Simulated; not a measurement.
Quadrupolar parameters in Mg₃BH₃O₆

The cell is a COD entry whose atoms were relaxed with PBE, the cell held.

Space group P6_3/m (No. 176); a = 8.9240, c = 3.1160 Å, γ = 120.00°.

| site | Wyckoff | site symmetry | x | y | z |
| --- | --- | --- | --- | --- | --- |
| Mg | 6h | m.. | 0.3750 | 0.3426 | 0.2500 |
| B | 2c | -6.. | 0.3333 | 0.6667 | 0.2500 |
| H | 6h | m.. | 0.8314 | 0.8335 | 0.2500 |
| O15 | 6h | m.. | 0.7965 | 0.7116 | 0.2500 |
| O21 | 6h | m.. | 0.4455 | 0.6012 | 0.2500 |

One atom of each set is listed.

All values are calculated (DFT, r2SCAN, plane waves and PAW, scalar-relativistic, 500 eV cutoff, Γ-centred 3×3×7 k-points, Fermi–Dirac smearing 0.02 eV), not measured.

V_zz is the principal component of the electric field gradient with the largest magnitude, η = (V_xx − V_yy)/V_zz and C_Q = eQV_zz/h.

Mg-25: I = 5/2, Q = 199.4 mb; ¹⁰B: I = 3, Q = 84.59 mb; 2H: I = 1, Q = 2.858 mb; 17O: I = 5/2, Q = -25.58 mb. Quadrupole moments are those of Pyykkö's year-2017 table.

```csv
site,atoms,first shell,V_zz (10²¹ V/m²),η,C_Q (MHz)
Mg,6,6 O at 2.03–2.11 Å,0.75,0.31,3.64
B,2,3 O at 1.39 Å,2.84,0.00,5.81
H,6,1 O at 0.97 Å; also 2 O at 2.21 Å,4.22,0.00,0.292
O15,6,"1 H at 0.97 Å, 3 Mg at 2.03–2.06 Å",14.02,0.01,-8.67
O21,6,"1 B at 1.39 Å, 3 Mg at 2.07–2.11 Å; also 1 Mg at 3.33 Å",-6.98,0.80,4.32
```

An axis of threefold or higher order runs through B, so V_zz lies along it and η is zero. At H V_zz points along its bond to O (within 2°). At O15 V_zz points along its shortest bond, to H (within 4°).

The largest force is 0.4 eV/Å, so the atoms aren't at the calculated equilibrium and relaxing them would move these values.

Hardware: 1 thread of Arm Neoverse V2 (aarch64; 8 cores open to the job, memory cap 2.5 GiB, no GPU), a shared host with a load of 0.4 a core. Wall time 44 s, CPU time 44 s, peak memory 1.1 GiB.
